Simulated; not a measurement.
**ClF: forces and stress of a distorted cell**

System: generated ClF in the rock-salt structure (cell doubled), strained and with atoms displaced.

Level of theory: PBE (full-potential LAPW, scalar relativity, no spin–orbit coupling, point nucleus). Sampling: 1×3×3 Γ-centred mesh with 0.15 eV Fermi–Dirac smearing (a coarse mesh, not converged over the zone). In metals such a mesh can move stress, forces and moments by their own size. The run is spin-unpolarised.

Lattice in Å, fractional positions:
```yaml
crystal:
  lattice:
    - [-4.99656, 0.03205, 4.99239]
    - [0.09868, 2.51504, 2.61090]
    - [-2.51154, 2.41360, 0.00276]
  atoms:
    - { symbol: Cl, position: [0.90846, 0.28918, 0.69391] }
    - { symbol: F, position: [0.15189, 0.80254, 0.20994] }
    - { symbol: Cl, position: [0.39596, 0.29035, 0.70956] }
    - { symbol: F, position: [0.65339, 0.79949, 0.19549] }
```

Task: Predict the output of the run.

Result: 
Forces in eV/Å:
```
Cl1   0.107  0.146  0.027
F2   -0.037  0.066 -0.125
Cl3  -0.127  0.012  0.235
F4    0.058 -0.224 -0.137
```

Stress tensor (GPa, compression positive):
```
 6.01 -0.42 -0.80
-0.42 -3.54  0.26
-0.80  0.26  5.72
```

The all-electron E − TS, for this scheme is -30546.007 eV. The pressure is 2.73 GPa and the largest force is 0.269 eV/Å.

Task: Switch to PBE (spin-polarised), all else held. Collinear spin, started from moments of 1, 1, 1, 1 μB in the order of the atoms; one start, so the state needn't be the lowest.

Result: Relative to PBE without spin, the pressure increases by 2.44 GPa to 5.17 GPa, and the forces move by 0.104 eV/Å (r.m.s. over the atoms). The free energy falls by 39.8 meV an atom. The total moment is 3.57 μB and the absolute moment is 3.59 μB.

Forces (eV/Å): Cl1 (0.111, 0.175, -0.009); F2 (-0.028, -0.041, -0.069); Cl3 (-0.128, -0.031, 0.155); F4 (0.045, -0.103, -0.076).
